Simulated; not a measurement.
Method: DFT PBE, scalar-relativistic, plane waves, PAW. Settings: cutoff 420 eV, Γ-centred meshes spaced at most about 0.3 Å⁻¹, and about 0.25 Å⁻¹ or finer for metals (2π included), Gaussian smearing. No spin polarisation.

Each guess is relaxed in cell and atoms at zero pressure, on a coarse mesh first where it starts far from rest and then on a converged one. The steps can't lower the symmetry of the start, but it can rise. Energies are static (0 K, no zero-point motion).

Two unrelaxed guesses for CdSeS3:

A.

```
CELL_PARAMETERS angstrom
3.36793 1.94448 2.77875
-3.36793 1.94448 2.77875
0.00000 -3.88896 2.77875
ATOMIC_POSITIONS crystal
Cd 0.50000 0.50000 0.50000
Se 0.00000 0.00000 0.00000
S 0.00000 0.50000 0.50000
S 0.50000 0.00000 0.50000
S 0.50000 0.50000 0.00000
```

B.

```
CELL_PARAMETERS angstrom
5.00756 0.00000 0.00000
0.00000 5.00756 0.00000
0.00000 0.00000 5.00756
ATOMIC_POSITIONS crystal
Cd 0.00000 0.00000 0.00000
Se 0.50000 0.50000 0.50000
S 0.00000 0.00000 0.50000
S 0.00000 0.50000 0.00000
S 0.50000 0.00000 0.00000
```

Problem. Where do they end, and which end is lower?

Solution. A ends lower, by 0.50 eV/atom. A: R-3m at 21.8 Å³/atom → R-3m at 23.2 Å³/atom; B: Pm-3m at 25.1 Å³/atom → Pm-3m (cubic perovskite type) at 24.0 Å³/atom. Counting S atoms around Cd and Se (those within 1.25 times the shortest such distance or 1.15 times the sum of covalent radii; the shortest distance is added where it is long for a bond), the end of A has Cd 6, Se 6 from 2.8 Å and the end of B has Cd 6, Se 12 from 3.5 Å. End of A. Conventional cell: a = 5.561 Å, c = 13.010 Å. Around Cd lie 6 S at 2.70 Å; around Se lie 6 S at 2.78 Å; S has 2 Cd at 2.70 Å, 4 S at 2.78 Å and 2 Se at 2.78 Å. End of B. Conventional cell: a = 4.932 Å. Cd is surrounded by 6 S at 2.47 Å; around Se lie 12 S at 3.49 Å (long contacts); around S lie 2 Cd at 2.47 Å, 4 Se at 3.49 Å and 8 S at 3.49 Å.

Ends held by symmetry can be saddle points. Neither end is the lowest form computed: that has space group Pmm2 (No. 25) and lies 0.48 eV/atom below the better end. Even the lowest of the cells shown lies +0.46 eV/atom against the elements. Some types were kept out of the candidates beforehand, so the set may lack a known form.
